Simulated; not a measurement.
The calculation used an electronic-structure code, DFT PBE, scalar-relativistic, plane waves, PAW. Cutoff 420 eV, Γ-centred meshes of about 0.25 Å⁻¹ or finer for metals and 0.3 Å⁻¹ for insulators (2π included), Gaussian smearing. No spin polarisation.

Relaxed structures of Mg₃SnO₄, with energies over the first row. Coordination counts O atoms around Mg and Sn (those within 1.25 times the shortest such distance or 1.15 times the sum of covalent radii; a plus sign parts nearer from farther groups; a slash parts the counts of unlike sites).

```json
{"#": "1", "form": "P4/nmm", "sites": "Mg 2c, 2c, 2c; Sn 2c; O 2c, 2c, 2c, 2c", "V (Å³/atom)": "11.6", "coordination": "Mg 6, Sn 4+1", "ΔE (meV/atom)": "0"}
{"#": "2", "form": "P-4m2", "sites": "Mg 2e, 1c; Sn 1b; O 2g, 2g", "V (Å³/atom)": "14.0", "coordination": "Mg 4, Sn 4", "ΔE (meV/atom)": "117"}
```

A further structure, relaxed alike:

```
CELL_PARAMETERS angstrom
3.47677 0.00000 0.00000
-1.73838 3.01097 0.00000
0.00000 0.00000 11.30131
ATOMIC_POSITIONS crystal
Mg 0.66667 0.33333 0.31944
Mg 0.66667 0.33333 0.69490
Mg 0.00000 0.00000 0.50815
Sn 0.00000 0.00000 0.05435
O 0.66667 0.33333 0.13276
O 0.66667 0.33333 0.51000
O 0.00000 0.00000 0.31983
O 0.00000 0.00000 0.70237
```

Question: Place it among the others.

Answer: It falls between rows 1 and 2, 59 meV/atom above row 1, with space group P3m1 (No. 156) and 14.8 Å³/atom. Counting O atoms around Mg and Sn, this cell has Mg 4/5, Sn 3 and row 1 has Mg 6, Sn 4+1. Mg on its first site has 5 O at 2.01–2.15 Å; Mg on its second site has 4 O at 2.01–2.09 Å; around Sn lie 3 O at 2.19 Å; O on its first site is surrounded by 1 Mg at 2.11 Å and 3 Sn at 2.19 Å; 4 more sites not described.

Weakly bound directions are ill-defined at this level, which has no dispersion term (P4/nmm, P3m1), and this can change margins and order among such cells. Row 1 has imaginary phonons (to 86i cm⁻¹), so it is a saddle point at this level. A kick in its own cell came back all the same. With atoms moved at random, the further cell ended within 5 meV/atom of its own energy, in a cell of lower symmetry. Other cells relaxed within their symmetry can be saddle points.

Wall time of the runs, where recorded: PBE cell relaxation (3 runs, 8 to 16 atoms), 38 s to 2.5 min each on one thread; PBE phonon run, 26 min on 3 threads. They ran on Intel Xeon Gold 6455B (Sapphire Rapids). Launch command of the longest: `dft run input.yaml --threads 3 --pin off --max-ram 7680MiB --backend cpu --events-out ev --progress --plain --runs-dir out`. The times give a sense of scale, and aren't a controlled comparison. The hosts were shared with other jobs. The program was a development build.
